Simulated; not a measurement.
Formation energy of EuCd, relaxed from a CsCl-type start to space group P4/mmm (read at 0.02 Å)

Computed with an electronic-structure code (plane waves, PAW, 420 eV cutoff): PBE, scalar-relativistic, collinear spin, Γ-centred 10×10×5 mesh, 0.05 eV Gaussian smearing. The datasets are the program's generated set soft_2.

The start was a prototype's sites filled with these elements, not a measured cell.

It takes space group P4/mmm (No. 123, tetragonal). Conventional cell: a = 3.943 Å, b = 3.943 Å, c = 3.901 Å, α = 90.00°, β = 90.00°, γ = 90.00°. Eu (site symmetry 4/mmm) has 8 Cd at 3.40 Å and 2 Eu at 3.90 Å as nearest neighbours. Around Cd (site symmetry 4/mmm) lie 8 Eu at 3.40 Å and 2 Cd at 3.90 Å. (Shells end 15 % past the nearest neighbour.)

The elements were computed in their standard states with the same datasets, cutoff and functional. The compound's run is antiferromagnetic, with site spin moments Eu 6.89, -6.89 μB. Absolute energies hang on the potentials; compare differences alone.

Energy of the relaxed cell (4 atoms, smearing extrapolated to zero): -34043.416 eV. Elements, in eV/atom: Eu -8766.469, Cd -8254.456.

**Question.** What is the formation energy?

**Answer.** [-34043.416 − (2 × -8766.469 + 2 × -8254.456)] / 4 = -0.39 eV/atom, or -38 kJ per mole of atoms.

The value is for 0 K, without zero-point energy. A negative value shows stability against the elements alone, not against other compounds or structures.

Without a U the 4f levels of Eu lie too near the Fermi level, so their share of the states there, and what hangs on it, is overstated. Scalar-relativistic only: spin–orbit splittings of the heavy atoms' levels are missing. The run wasn't fully tested for a lower electronic state. Site moments are of spin, integrated over atomic spheres.

Timing: the run behind this (4 atoms in its input, 2 SCF iterations) took 4.4 min of wall time on 2 threads of Arm Neoverse V2, with a peak memory of 2.1 GiB. Command: `dft run input.yaml --threads 2 --pin off --max-ram 2662MiB --backend cpu --events-out ev --progress --plain --runs-dir out`. The host was shared, so the time is rough. The program was a development build.
